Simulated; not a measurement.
# Ni, dhcp: geometry optimisation

Theory: DFT, r2SCAN, plane waves (500 eV) with PAW, scalar-relativistic. (PAW data from PBE, frozen cores regenerated.)

k-point mesh 14×14×4, Fermi-Dirac smearing 0.1 eV, no spin polarisation. Cell and atoms relax.

Starting structure:

```yaml
crystal:
  lattice:
    - [2.491755966, 0.0, 0.0]
    - [-1.245877983, 2.1579239666, 0.0]
    - [0.0, 0.0, 8.138074985]
  atoms:
    - { symbol: Ni, position: [0.0, 0.0, 0.0] }
    - { symbol: Ni, position: [0.0, 0.0, 0.5] }
    - { symbol: Ni, position: [0.3333333333, 0.6666666667, 0.25] }
    - { symbol: Ni, position: [0.6666666667, 0.3333333333, 0.75] }
hamiltonian:
  xc: r2scan
  pseudopotentials:
    kind: paw
    paw:
      Ni: "pseudopotentials/Ni.paw"
basis:
  ecutwfc: 500
  fft_grid_basis: typed
kpoints:
  mp_grid: { grid: [14, 14, 4], shift: [0, 0, 0] }
magnetization:
  spin_polarized: false
scf:
  occupations: { method: fermi_dirac, width: 0.1 }
relax:
  max_steps: 60
  f_tol: 0.01
  cell: {}
output:
  write_density: true
  write_potential: true
  elf: true
  volumetric_format: npy
```

Q: The pressure at the start is -9.7 GPa. By how much does the volume change?

A: From 10.94 to 10.43 Å³ per atom, -4.7 %. The final cell has a = 2.449 Å, c = 8.032 Å (c/a = 3.280).

Q: How much energy does the relaxation gain?

A: 16.3 meV per atom.

Spin polarisation is off here; a magnetic state may lie lower.

Run time: the r2SCAN relaxation behind this (4 atoms in its input) took 3.1 min of wall time on one thread of Intel Xeon Platinum 8259CL (Skylake/Cascade Lake). Launch command: `dft run input.yaml --threads 1 --pin off --max-ram 3584MiB --backend cpu --events-out ev --progress --plain --runs-dir out`. The host was shared, and the program was a development build.
